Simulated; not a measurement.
A single-point run of the program (plane waves, PAW) on AlBSb2, ordered on the zincblende lattice (Pmn2_1) with 8 atoms a cell, with the lines that name the functional removed. The cell was relaxed beforehand with r2SCAN.

```
CELL_PARAMETERS angstrom
3.99995 0.00000 0.00000
0.00000 8.18559 0.00000
0.00000 0.00000 5.70475
ATOMIC_POSITIONS crystal
B 0.00000 0.60369 0.00607
Sb 0.50000 0.60186 0.78160
B 0.50000 0.39631 0.50607
Sb 0.00000 0.39814 0.28160
Al 0.00000 0.13545 0.00166
Sb 0.50000 0.15461 0.71066
Al 0.50000 0.86455 0.50166
Sb 0.00000 0.84539 0.21066
```

```
scf.n_extra_bands = 6 over 36 filled bands (N_el = 72.0): the run solves 42 bands
Crystal: 8 atoms, lattice volume = 186.785 Å³
Basis set: ecut = 420 eV, 3661 PW (Γ)
Symmetry: 4 space group operations
Space group: Pmn21 (ITA 31)
k-points: 18 of 32 (time reversal used)
[warm-up without exact exchange]
SCF 1 stopped early in 5 iterations: F = -27322.786882 eV  dr2 = 5.67e-6
[exact exchange on]
SCF 2 stopped early in 7 iterations: F = -27341.302154 eV  dr2 = 2.31e-6
hybrid outer 1: dexx = +1.890e-2 eV, tail = 1.00e-4 eV
SCF 3 converged in 6 iterations: F = -27341.301948 eV  dr2 = 9.67e-11
hybrid outer 2: dexx = +1.809e-6 eV, tail = 1.65e-8 eV, Δε = 1.40e-3 eV, ΔF = 1.03e-3 eV/Å
hybrid SCF converged: 2 outer / 13 inner (+5 warm-up)
Free energy (F): -27341.301948 eV
Fermi energy:    8.137315 eV
--- Forces (eV/Å), atoms counted from 1 ---
  atom   1  B       0.00000      0.05054      0.00867
  atom   2  Sb      0.00000    -0.01079      0.05513
  atom   3  B       0.00000    -0.05054      0.00867
  atom   4  Sb      0.00000      0.01079      0.05513
  atom   5  Al      0.00000    -0.01651    -0.00927
  atom   6  Sb      0.00000      0.06586    -0.05457
  atom   7  Al      0.00000      0.01651    -0.00927
  atom   8  Sb      0.00000    -0.06586    -0.05457
--- Stress (GPa, compression-positive) ---
       -0.416789       0.000000       0.000000
        0.000000      -0.418907       0.000000
        0.000000       0.000000      -1.255152
  P = ⅓ Tr σ = -0.6969 GPa (-6.969 kbar)
--- Band table (eV; the first three rows and the last of 18) ---
  k-point 0: bands = […, 4.7630, 6.1011, 6.8310, 7.6184, 7.7161, 8.1373, 9.0003, 9.1908, 9.7902, 10.6753, …]
  k-point 1: bands = […, 5.3791, 5.9104, 6.1285, 6.9058, 6.9144, 7.5746, 8.9961, 9.7537, 9.8119, 10.8225, …]
  k-point 2: bands = […, 5.4492, 5.4492, 6.4922, 6.4922, 7.1156, 7.1156, 9.0821, 9.0821, 10.3404, 10.3404, …]
  k-point 17: bands = […, 4.1135, 4.1135, 5.4246, 5.4246, 5.5680, 5.5680, 10.8162, 10.8162, 11.1131, 11.1131, …]
```

bands.tsv, columns around the gap (it counts bands from 0):
```tsv
# k_distance	band_31	band_32	band_33	band_34	band_35	band_36	band_37	band_38	band_39
# fermi_ev = 8.137315
# [0, 0, 0] at k_distance = 0.000000
# [0.5, 0, 0] at k_distance = 0.785408
# [0.5, 0.5, 0] at k_distance = 1.169203
# [0, 0.5, 0] at k_distance = 1.954611
# [0, 0, 0.5] at k_distance = 2.625854
# [0.5, 0, 0.5] at k_distance = 3.411262
# [0.5, 0.5, 0.5] at k_distance = 3.795058
# [0, 0.5, 0.5] at k_distance = 4.580466
# [0, 0, 0.15625] at k_distance = 5.119576
# levels_relative_to = fermi_ev
0.000	-2.036	-1.306	-0.519	-0.421	0.000	0.863	1.053	1.653	2.538
0.785	-3.500	-3.343	-3.343	-1.834	-1.834	1.120	1.120	1.214	1.214
1.169	-3.728	-3.368	-3.368	-2.852	-2.852	1.938	1.938	2.645	2.645
1.955	-2.484	-2.265	-1.684	-0.799	-0.100	1.156	1.789	2.629	2.747
2.626	-2.688	-1.645	-1.645	-1.022	-1.022	0.945	0.945	2.203	2.203
3.411	-4.294	-1.793	-1.793	-1.756	-1.756	1.337	1.337	3.581	3.581
3.795	-4.024	-2.713	-2.713	-2.569	-2.569	2.679	2.679	2.976	2.976
4.580	-2.850	-1.874	-1.874	-1.109	-1.109	1.832	1.832	3.187	3.187
5.120	-2.102	-1.272	-1.204	-0.849	-0.283	0.816	1.323	1.988	2.384
```
In order the rows are Γ, X, S, Y, Z, U, R, T, Γ–Z (0.31).

**Question.** Which functional gave these numbers?
A. HSE06
B. Hartree-Fock
C. LC-ωPBE
D. r2SCAN0

**Answer.** A. HSE06. The exchange loop shows exact exchange. HSE06 gives an indirect gap of 0.82 eV, from Γ to Γ–Z (0.31 of the way from Γ); the least direct gap is 0.86 eV at Γ. The stress of a hybrid is loosely converged here. Within one family of functionals the choice rests on the size of the gap and stress, not on a line of the log.

Command: `dft run input.yaml --threads 4 --pin off --max-ram 6451MiB --backend cpu --events-out ev --progress --plain --runs-dir out`. Wall time 2.8 min on 4 threads of Arm Neoverse V1, on a shared host; peak host memory 3.4 GiB.

The cell comes from a prototype generator: it can be a known phase or a hypothetical one. Spin polarisation is off.

No spin-orbit coupling is included; it can move band edges with weight on the heavy atoms by tenths of an eV.

The meshes of the hybrids are coarse, so their gaps aren't converged to the digits shown.
